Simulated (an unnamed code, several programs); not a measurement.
ZnHgTe2 as one 4-atom ordering (R3m) on the zincblende lattice, relaxed with r2SCAN in the unnamed code (plane waves, PAW): it is trigonal, R3m (No. 160); a = 4.480 Å, c = 22.034 Å in the conventional setting, 31.92 Å³ an atom. Zn has 4 Te at 2.64–2.71 Å; Hg has 4 Te at 2.81–2.82 Å; Te has 3 Zn at 2.71 Å and 1 Hg at 2.82 Å; Te has 1 Zn at 2.64 Å and 3 Hg at 2.81 Å. The cell was then scaled with its shape and fractional coordinates held, which makes it stiffer than a relaxed compression. Computed, not measured; no magnetism was allowed, and whether the structure is a known phase isn't checked.

```csv
V (Å³/atom),E (meV/atom)
30.006,18.07
30.963,4.22
31.921,0.00
33.836,14.44
```

**Question.** Pass a cubic E = c₀ + c₁u + c₂u² + c₃u³, with u = V − 31.681 Å³, through these points.

**Answer.** c₀ = 0.23, c₁ = -2.072, c₂ = 4.639, c₃ = -0.2870 (meV and Å³).

**Question.** Where is the minimum, and what bulk modulus follows?

**Answer.** dE/du = 0 at u = +0.228, so V₀ = 31.91 Å³. B = V₀ d²E/dV² = 31.91 × (2c₂ + 6c₃u) = 31.91 × 8.885 = 284 meV/Å³, and 1 meV/Å³ is 0.16022 GPa: 45 GPa. A third-order Birch-Murnaghan fit to all five points gives 31.92 Å³ and 45 GPa.

**Question.** Predict the energy and the pressure at the withheld volume, 32.878 Å³.

**Answer.** With u = +1.197: E ≈ 3.90 meV and P = −dE/dV ≈ -1.25 GPa. The run gives 3.83 meV and, from its stress, -1.24 GPa.

Time and hardware: 5 of the runs behind this (r2SCAN single point; inputs of 4 atoms) took 15 to 17 s of wall time each (median 16 s), on 2 threads of Arm Neoverse V1. Launch command: `dft run input.yaml --threads 2 --pin off --max-ram 2764MiB --backend cpu --events-out ev --progress --plain --runs-dir out`. The hosts were shared, and the unnamed code was a development build.
